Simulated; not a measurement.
# WC (Cmmm): further runs

Runs on WC. Level: PBE. Tasks: single point.

All numbers are computed with an electronic-structure code; they aren't measurements. Logs are shortened: lines on timing, memory, paths and dates and some standing lists are left out, and cuts for length are marked.

## 1. The crystal as given

Symmetry: Cmmm, No. 65, orthorhombic system. The conventional cell has a = 3.281 Å, b = 4.236 Å, c = 4.309 Å, α = 90.00°, β = 90.00°, γ = 90.00°. W (site symmetry mmm) has 4 W at 2.68 Å and 8 C at 2.71 to 3.02 Å as nearest neighbours. Around C (site symmetry mmm) lie 4 C at 2.68 Å and 8 W at 2.71 to 3.02 Å.

The cell was built by a generator and needn't be a form met in nature.

## 2. Single point, PBE

Input file input.yaml:

```yaml
crystal:
  lattice:
    - [1.64034611, -2.1180379, 0.0]
    - [1.64034611, 2.1180379, 0.0]
    - [0.0, 0.0, 4.3094211]
  atoms:
    - { symbol: W, position: [0.5, 0.5, 0.5] }
    - { symbol: C, position: [0.0, 0.0, 0.0] }
hamiltonian:
  xc: pbe
  pseudopotentials: { kind: paw }
kpoints:
  mp_grid: { grid: [10, 10, 6] }
scf:
  occupations: { method: gaussian, width: 0.025 }
output:
  forces: true
  stress: true
  eigenvalues: true
```

Potentials or basis: built-in PAW.

The run is started by

```console
dft run input.yaml --threads 2 --pin off --max-ram 5632MiB --backend cpu --events-out ev --progress --plain --runs-dir out
```

The program printed:

```text
Warning: RAYON_NUM_THREADS=2 ignored (pool sized by the plan → 2); use --threads N
Engine: dft, aarch64-unknown-linux-gnu
Pseudopotentials: kind: paw
Pseudopotential: W, paw, valence charge 14, recommended cutoff 420 eV (normal), W.paw
Pseudopotential: C, paw, valence charge 4, recommended cutoff 420 eV (normal), C.paw
Functional definition: PBE
  parameter kappa = 0.804
  parameter beta = 0.06672455060314922
  exchange = pbe_x(kappa = kappa, mu = beta*pi^2/3)
  correlation = pbe_c(beta = beta)
Crystal: 2 atoms, lattice volume = 29.945 Å³
Basis set: ecut = 420 eV, 577 PW (Γ), exchange–correlation on 36×36×60 points (8 copies of the dense FFT grid, shifted against one another)
Bands: 13, of which v1, the nominal top of the filled ones, is band 9 counted from 1 (8 counted from 0)
Symmetry: 8 space group operations
Space group: Cmmm (ITA 65), of the structure as read, at distance tolerance 3.1e-5 Å
k-points: 124 of 600
Non-local potential: W, projectors of the file, l = 0: 3, l = 1: 2, l = 2: 2, l = 3: 1
Non-local potential: C, projectors of the file, l = 0: 2, l = 1: 2, l = 2: 1
PAW form: soft (Blöchl's): semilocal exchange-correlation on the pseudo side does not see the compensation charge
PAW one-centre angular grid: W, 590 points (default); XC on 64 Gauss nodes
PAW one-centre angular grid: C, 110 points (default); XC on 64 Gauss nodes
Initial density: superposition of atomic densities (neutral atoms: chi_scale 0, normalization atom), corrected by the library's trained network
Initial wavefunctions: pseudopotential atomic-orbital guess
Functional: x = pbe(κ = 0.804, μ = 0.2195149727645171), c = pbe(β = 0.06672455060314922)
SCF iter   1: F=—  HF=-10630.275991 eV  |F-HF|=—  |Δ(HF+E_count)|=         —  Δρ=8.08e-3  dr2=1.50e-2  ethr=1.77e-3  ⟨swp⟩=5.9  Hψ=7964  notcnv=0
preconditioner: auto → none  [insulator: Δε(μ)=0.035 eV  Ē_g=6.205 eV  σ=0.025 eV  W_gap=0.63  n_scr=6 (ndim 8)  ℏωp=21.5 eV  f_vac=0.000  D(μ)=1.39/eV (n_scr^D=14)  ε∞_Penn≈13.0]
SCF iter   2: F=—  HF=-10630.275006 eV  |F-HF|=—  |Δ(HF+E_count)|=   9.86e-4  Δρ=3.35e-3  dr2=1.98e-3  ethr=8.31e-5  ⟨swp⟩=2.0  Hψ=2950  notcnv=0  defer=19
SCF iter   3: F=—  HF=-10630.275139 eV  |F-HF|=—  |Δ(HF+E_count)|=   1.34e-4  Δρ=5.36e-4  dr2=2.65e-5  ethr=1.10e-5  ⟨swp⟩=1.3  Hψ=1707  notcnv=0  defer=24
SCF iter   4: F=—  HF=-10630.275170 eV  |F-HF|=—  |Δ(HF+E_count)|=   3.04e-5  Δρ=7.98e-5  dr2=9.47e-7  ethr=1.47e-7  ⟨swp⟩=2.3  Hψ=2292  notcnv=0  defer=24
iter 5 did not close the SCF: its close was put off for the readings that it lacked (scf_convergence_deferred on its scf_iter line)
SCF iter   5: F=-10630.275170 eV  HF=-10630.275170 eV  |F-HF|=9.37e-9  |Δ(HF+E_count)|=   5.79e-7  Δρ=1.14e-5  dr2=1.81e-8  ethr=5.26e-9  ⟨swp⟩=2.5  Hψ=2456  notcnv=0  defer=24
SCF iter   6: F=-10630.275170 eV  HF=-10630.275170 eV  |F-HF|=2.11e-10  |Δ(HF+E_count)|=   1.44e-8  Δρ=2.26e-6  dr2=6.37e-10  ethr=1.00e-10  ⟨swp⟩=2.7  Hψ=5922  notcnv=0
SCF 1 converged in 6 iterations: F = -10630.275170 eV  dr2 = 6.37e-10
SCF converged after 6 iterations
Free energy (F): -10630.275170 eV
Harris-Foulkes:  -10630.275170 eV  (|F-HF|=2.11e-10)
Internal energy: -10630.274586 eV  (E = F + TS)
E sigma→0 (E₀):  -10630.274878 eV
Entropy (-TS):   -0.000585 eV (-0.292 meV/atom)
Fermi energy:    13.710985 eV
--- Per-component energies (eV) ---
  E_band       = -178.182547
  E_kinetic    = 517.335656
  E_local      = -1022.235527  (includes V_loc(G=0)·N_el)
  E_nonlocal   = 29.428817
  E_hartree    = 357.751719
  E_xc         = -308.077254
  E_vxc        = -289.173058  (∫ρ·V_xc dr)
  E_paw        = -8659.637798  (= ΣΔE_a)
  E_vpaw       = -129.041178  (= ΣTr[D̂ρ^β])
  E_aug_tail   = -0.000072  (compensation charges beyond the density's cutoff)
  E_ewald      = -1544.840126
  E_smearing   = -0.000585  (= −TS)
  E_closure    = 0.000000  (closes the sum)
  Σ components = -10630.275170   (vs F -10630.275170, Δ=0.00e0)
--- Forces (eV/Å), atoms counted from 1 ---
  atom   1  W      0.00000000     0.00000000     0.00000000
  atom   2  C      0.00000000     0.00000000     0.00000000
  max |Σ_I F_I| component: 0.00e0 eV/Å
--- Stress (GPa, compression-positive) ---
      -35.210071       0.000000       0.000000
        0.000000      -2.293815       0.000000
        0.000000       0.000000     -58.899955
  P = ⅓ Tr σ = -32.1346 GPa (-321.346 kbar)
--- Band table (eV; the first three rows and the last of 124) ---
  k-point 0: bands = ["-61.0136", "-25.3578", "-24.7076", "-24.4468", "1.4145", "8.1163", "10.2908", "10.4965", "15.5189", "15.7713", "15.8089", "16.3623", "16.4155"]
  k-point 1: bands = ["-61.0136", "-25.3596", "-24.7075", "-24.4468", "1.6017", "7.4688", "10.2972", "10.7033", "14.7123", "16.0931", "16.1587", "16.7451", "16.7920"]
  k-point 2: bands = ["-61.0135", "-25.3632", "-24.7073", "-24.4467", "2.0610", "6.3410", "10.3101", "10.9429", "14.1131", "15.8350", "16.2711", "17.2520", "17.7068"]
  k-point 123: bands = ["-60.8620", "-25.6585", "-25.3401", "-25.1333", "6.3355", "8.0187", "8.6881", "10.8292", "13.9173", "14.7734", "16.3522", "17.3285", "17.8712"]
```

Run time: 1.1 s. Hardware: 2 threads of Arm Neoverse V2, shared host; peak memory 0.32 GiB.

What came out:

```
Free energy            : -10630.2752 eV
Pressure               : -32.1 GPa
Band gap on the k mesh : none (metal or under the smearing width)
```

Levels at points of the mesh, in eV from the Fermi level:
| k point | band 6 | band 7 | band 8 | band 9 | band 10 | band 11 | band 12 | band 13 |
| --- | --- | --- | --- | --- | --- | --- | --- | --- |
| (0.00, 0.00, 0.00) | -5.59 | -3.42 | -3.21 | 1.81 | 2.06 | 2.10 | 2.65 | 2.70 |
| (0.00, 0.00, -0.50) | -7.94 | -3.39 | -2.68 | 0.20 | 2.03 | 2.58 | 3.66 | 4.40 |
| (0.00, -0.50, 0.00) | -5.84 | -4.82 | -3.71 | 1.84 | 1.87 | 2.58 | 3.50 | 4.33 |
| (0.00, -0.50, -0.50) | -4.49 | -3.94 | -2.49 | -0.69 | 0.21 | 2.20 | 2.35 | 2.61 |
| (-0.50, -0.50, 0.00) | -3.75 | -3.31 | -2.62 | -0.90 | -0.75 | -0.20 | 0.99 | 6.05 |
| (-0.50, -0.50, -0.50) | -5.69 | -5.02 | -2.88 | 0.21 | 1.06 | 2.64 | 3.62 | 4.16 |

Caveat: the pressure on the cell as given is tens of GPa.

## 3. Single point, PBE

input.yaml: that of step 2 with these lines changed.

```diff
@@ -14,3 +14,3 @@
 scf:
-  occupations: { method: gaussian, width: 0.025 }
+  occupations: { method: gaussian, width: 0.026 }
 output:
```

Potentials or basis: built-in PAW.

The run is started by

```console
dft run input.yaml --threads 2 --pin off --max-ram 5632MiB --backend cpu --events-out ev --progress --plain --runs-dir out
```

Wall time 1.1 s (2 threads of Arm Neoverse V2, shared host); peak memory 0.32 GiB.

Results (log left out):

| Property | Result |
| --- | --- |
| Free energy | -10630.2752 eV |
| Pressure | -32.1 GPa |
| Band gap on the k mesh | none (metal or under the smearing width) |

Stress tensor (GPa, compression positive):
```
-35.21   0.00   0.00
  0.00  -2.30   0.00
  0.00   0.00 -58.90
```

Levels at points of the mesh, in eV from the Fermi level:
```csv
k point,band 6,band 7,band 8,band 9,band 10,band 11,band 12,band 13
"(0.00, 0.00, 0.00)",-5.59,-3.42,-3.21,1.81,2.06,2.10,2.65,2.70
"(0.00, 0.00, -0.50)",-7.94,-3.39,-2.68,0.20,2.03,2.58,3.67,4.40
"(0.00, -0.50, 0.00)",-5.83,-4.82,-3.71,1.84,1.87,2.58,3.50,4.33
"(0.00, -0.50, -0.50)",-4.49,-3.94,-2.49,-0.69,0.21,2.20,2.35,2.61
"(-0.50, -0.50, 0.00)",-3.75,-3.30,-2.62,-0.90,-0.75,-0.20,0.99,6.05
"(-0.50, -0.50, -0.50)",-5.69,-5.02,-2.88,0.21,1.06,2.64,3.62,4.16
```

Caveat: the pressure on the cell as given is tens of GPa.
